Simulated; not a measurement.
**BaCu: convergence with smearing width**

BaCu:

```xyz
2
Lattice="0.0000 2.9876 2.9876 2.9876 0.0000 2.9876 2.9876 2.9876 0.0000" Properties=species:S:1:pos:R:3 pbc="T T T"
Ba    0.0267   -0.0085   -0.0452
Cu    2.9454    3.0074    3.0317
```

The cell was built by a generator and needn't be a form met in nature.

The cell isn't the ideal one: atoms moved at random, drawn with an rms of 0.05 Å.

| Property | Result |
| --- | --- |
| Program | unnamed code |
| Task | convergence study |
| Functional | LDA |
| Potentials or basis | built-in PAW |
| Cutoff | 420 eV (not typed: the program's choice for these potentials) |
| k mesh | 6 × 6 × 6 |
| Occupations | fermi-dirac, width 0.3 eV |
| Spin | no spin polarisation |

These are the settings of the first run; the series varies smearing width, with any setting tied to it.

Hardware: 2 threads of AMD EPYC 9R45 96-Core Processor (Zen 5), with other jobs on the host.

Q: The values tried are 0.3 eV, 0.2 eV, 0.15 eV, 0.1 eV, 0.05 eV, 0.025 eV, 0.01 eV, 0.005 eV, loosest first. From which on does the largest force stay within 0.005 eV/Å of the tightest run that finished?

A: From 0.15 eV on.

```csv
smearing width,"energy less the tightest run, at zero smearing (meV/atom)",pressure (GPa),largest force (eV/Å),SCF cycles,CPU time (s),peak memory (GiB)
0.3 eV,-4.38,6.41,0.349,6,3.2,0.46
0.2 eV,-5.79,6.32,0.361,6,3.3,0.46
0.15 eV,-4.83,6.32,0.366,7,3.2,0.45
0.1 eV,-2.15,6.35,0.368,7,3.2,0.45
0.05 eV,-0.24,6.43,0.368,7,3.2,0.45
0.025 eV,-0.30,6.45,0.369,6,3,0.46
0.01 eV,-0.11,6.44,0.369,6,3,0.45
0.005 eV,0.00,6.44,0.368,7,3.3,0.45
```

Against the tightest run, the energy stays within 1 meV/atom from 0.05 eV on; the pressure stays within 0.1 GPa from 0.1 eV on. Narrower smearing needs a denser k mesh, so at a fixed mesh the narrowest width isn't the most accurate. The tightest run that finished is the yardstick and may itself not be fully converged.

Caveat, for the tightest run too: the PAW data sets come from PBE, with cores solved anew for the run's functional, which leaves a small shift of forces and pressure. The run has no spin-orbit coupling, so splittings on Ba are missing.
